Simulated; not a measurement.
An input:

```yaml
crystal:
  lattice:
    - [-2.8359049291, 2.8359049291, 2.8359049291]
    - [2.8359049291, -2.8359049291, 2.8359049291]
    - [2.8359049291, 2.8359049291, -2.8359049291]
  atoms:
    - { symbol: Rb, position: [0.0, 0.0, 0.0] }
hamiltonian:
  xc: pbe
  pseudopotentials:
    kind: paw_fr
    paw:
      Rb: "pseudopotentials/Rb.paw"
basis:
  ecutwfc: 420
  fft_grid_basis: typed
kpoints:
  mp_grid: { grid: [8, 8, 8], shift: [0, 0, 0] }
magnetization:
  noncollinear: true
  spin_orbit: true
scf:
  occupations: { method: fermi_dirac, width: 0.1 }
```

Output

```
Engine: dft, x86_64-unknown-linux-gnu
Pseudopotentials: kind: paw_fr
Pseudopotential: Rb, paw_fr, valence charge 9, recommended cutoff 420 eV (normal) 
Functional definition: PBE
  parameter kappa = 0.804
  parameter beta = 0.06672455060314922
  exchange = pbe_x(kappa = kappa, mu = beta*pi^2/3)
  correlation = pbe_c(beta = beta)
non-collinear run that drives no moment, with spin-orbit: no starting moment large enough to seed its density (crystal.atoms[].spin), no starting occupations that ask for one, no magnetisation constraint and no magnetic field, so the semilocal B_xc is pinned to zero
Crystal: 1 atoms, lattice volume = 91.229 Å³
Basis set: ecut = 420 eV, 1745 PW (Γ)
Bands: 18, of which v1, the nominal top of the filled ones, is band 9 counted from 1 (8 counted from 0)
Symmetry: 48 space group operations + 48 with time reversal
Magnetic group: BNS 229.141 (UNI 1643), of the structure as read, at distance tolerance 4.5e-5 Å
k-points: 29 of 512
Projection manifold: j_resolved (fully-relativistic pseudo-atomic orbitals)
Non-local potential: Rb, projectors of the file, l = 0: 3, l = 1: 4, l = 2: 4
PAW form: soft (Blöchl's): semilocal exchange-correlation on the pseudo side does not see the compensation charge
PAW one-centre angular grid: Rb, 110 points (default); XC on 64 Gauss nodes
Initial density: superposition of atomic densities (chi_scale 0.1, normalization cell)
Initial wavefunctions: pseudopotential atomic-orbital guess
Functional: x = pbe(κ = 0.804, μ = 0.2195149727645171), c = pbe(β = 0.06672455060314922)
SCF iter   1: F=—  HF=-3267.877892 eV  |F-HF|=—  |Δ(HF+E_count)|=         —  Δρ=2.61e-3  dr2=1.90e-2  dr2_m=0.00e0 (ungated)  ethr=3.10e-3  |M|=0.00e0 ∫|m|=0.00e0 μB  |m|>n=0.0e0 m-floor=0.0e0 τ_xc=0.0e0  β_m=0.30  ⟨swp⟩=7.8  Hψ=1631  notcnv=0
spin=Noncollinear: Kerker preconditioning applied to the charge; magnetization (m_x, m_y, m_z) channels mix plain (no charge-response kernel on spin).
SCF iter   2: F=—  HF=-3267.877074 eV  |F-HF|=—  |Δ(HF+E_count)|=   8.19e-4  Δρ=2.01e-3  dr2=1.23e-2  dr2_m=0.00e0 (ungated)  ethr=2.12e-4  |M|=0.00e0 ∫|m|=0.00e0 μB  |m|>n=0.0e0 m-floor=0.0e0 τ_xc=0.0e0  β_m=0.60  ⟨swp⟩=1.2  Hψ=389  notcnv=0
SCF iter   3: F=—  HF=-3267.875065 eV  |F-HF|=—  |Δ(HF+E_count)|=   2.01e-3  Δρ=8.76e-4  dr2=1.30e-3  dr2_m=0.00e0 (ungated)  ethr=1.37e-4  |M|=0.00e0 ∫|m|=0.00e0 μB  |m|>n=0.0e0 m-floor=0.0e0 τ_xc=0.0e0  β_m=0.82  ⟨swp⟩=2.2  Hψ=349  notcnv=0
SCF iter   4: F=—  HF=-3267.875339 eV  |F-HF|=—  |Δ(HF+E_count)|=   2.74e-4  Δρ=6.35e-4  dr2=2.70e-4  dr2_m=0.00e0 (ungated)  ethr=1.44e-5  |M|=0.00e0 ∫|m|=0.00e0 μB  |m|>n=0.0e0 m-floor=0.0e0 τ_xc=0.0e0  β_m=0.73  ⟨swp⟩=2.6  Hψ=405  notcnv=0
SCF iter   5: F=—  HF=-3267.875323 eV  |F-HF|=—  |Δ(HF+E_count)|=   1.68e-5  Δρ=1.45e-4  dr2=1.11e-5  dr2_m=0.00e0 (ungated)  ethr=3.00e-6  |M|=0.00e0 ∫|m|=0.00e0 μB  |m|>n=0.0e0 m-floor=0.0e0 τ_xc=0.0e0  β_m=0.86  ⟨swp⟩=1.0  Hψ=251  notcnv=0
SCF iter   6: F=—  HF=-3267.875341 eV  |F-HF|=—  |Δ(HF+E_count)|=   1.80e-5  Δρ=1.42e-5  dr2=2.29e-7  dr2_m=0.00e0 (ungated)  ethr=1.23e-7  |M|=0.00e0 ∫|m|=0.00e0 μB  |m|>n=0.0e0 m-floor=0.0e0 τ_xc=0.0e0  β_m=0.93  ⟨swp⟩=2.0  Hψ=383  notcnv=0
SCF iter   7: F=-3267.875341 eV  HF=-3267.875341 eV  |F-HF|=7.50e-9  |Δ(HF+E_count)|=   3.32e-7  Δρ=5.08e-6  dr2=2.05e-8  dr2_m=0.00e0 (ungated)  ethr=1.11e-9  |M|=0.00e0 ∫|m|=0.00e0 μB  |m|>n=0.0e0 m-floor=0.0e0 τ_xc=0.0e0  ⟨swp⟩=2.4  Hψ=520  notcnv=0
SCF 1 converged in 7 iterations: F = -3267.875341 eV  dr2 = 2.05e-8
SCF converged after 7 iterations
Magnetization: |M| = 0.0000 μB,  M = (+0.0000, +0.0000, +0.0000) μB
Absolute magnetization: 0.0000 μB (∫|m|)
  site 0: m = (+0.0000, +0.0000, +0.0000) μB, |m| = 0.0000 μB  (R = 2.03 Å)
Free energy (F): -3267.875341 eV
Harris-Foulkes:  -3267.875341 eV  (|F-HF|=7.50e-9)
Internal energy: -3267.841942 eV  (E = F + TS)
E sigma→0 (E₀):  -3267.858642 eV
Entropy (-TS):   -0.033399 eV (-33.399 meV/atom)
Fermi energy:    1.933737 eV
--- Per-component energies (eV) ---
  E_band       = -119.069502
  E_kinetic    = 190.751736
  E_local      = -709.242905  (includes V_loc(G=0)·N_el)
  E_nonlocal   = 173.623110
  E_hartree    = 198.980027
  E_xc         = -129.228385
  E_vxc        = -135.127003  (∫ρ·V_xc dr)
  E_paw        = -2618.533028  (= ΣΔE_a)
  E_vpaw       = -37.036635  (= ΣTr[D̂ρ^β])
  E_aug_tail   = -0.000001  (compensation charges beyond the density's cutoff)
  E_ewald      = -374.192497
  E_smearing   = -0.033399  (= −TS)
  E_closure    = -0.000000  (closes the sum)
  Σ components = -3267.875341   (vs F -3267.875341, Δ=0.00e0)
```

Cost: the run behind this took 5.5 s of wall time on one thread (processor not recorded). The program was a development build.
